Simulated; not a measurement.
**What DFT gives for LiYPb**

```
Pb Y Li
1.0
     7.80276    0.13662    0.03560
     0.08331    4.85786    0.05728
     0.04075    0.10751    9.04490
Pb Y Li
4 4 4
Direct
  0.26182 0.26532 0.37314
  0.24219 0.76888 0.89664
  0.79061 0.24637 0.10090
  0.71399 0.76498 0.59393
  0.01988 0.24386 0.69497
  0.46887 0.72986 0.17991
  0.49509 0.24924 0.84171
  0.97435 0.74503 0.31214
  0.14948 0.29282 0.09721
  0.35199 0.73319 0.58022
  0.65779 0.22470 0.42731
  0.86655 0.76915 0.94971
```

Method: PBE, no spin polarisation; PAW, plane waves to 420 eV, 3×4×2 (shifted by 0.5, 0, 0 steps) mesh, fermi-dirac occupations (width 0.1 eV), atoms fixed.

Task: Metal or insulator?

Result: It is a metal on this mesh, though the bands barely overlap, with about 3.6 states/eV a cell as the mean within 0.25 eV of the Fermi level, mostly Y d (60 %) and Pb p (29 %).

Task: How is the charge shared?

Result: Bader charges in e: Li +0.83, Y +1.38, Pb -2.26 to -2.14. In the mean Y gives up most and Pb takes most.

Task: Which atom feels the largest force, and which way?

Result: The largest is on Y7: 1.07 eV/Å, components (0.85, 0.05, -0.65). It makes 129° with the line to a nearest neighbour, Pb2 at 3.14 Å.

Task: Is it stable against the elements?

Result: -0.38 eV an atom against the elements' usual phases (free molecules for gases, crystals otherwise, with no correction for O₂ or N₂), so it is bound against them; other compounds may still compete. Relaxing would lower it.

Origin: a cell with some sites substituted, so it need not be a known compound. Caveats: the k mesh is coarse if the cell is a metal.

Run time: the run behind this (12 atoms in its input) needed 1.9 min (wall time) on 2 threads (processor not recorded). The program was a development build.
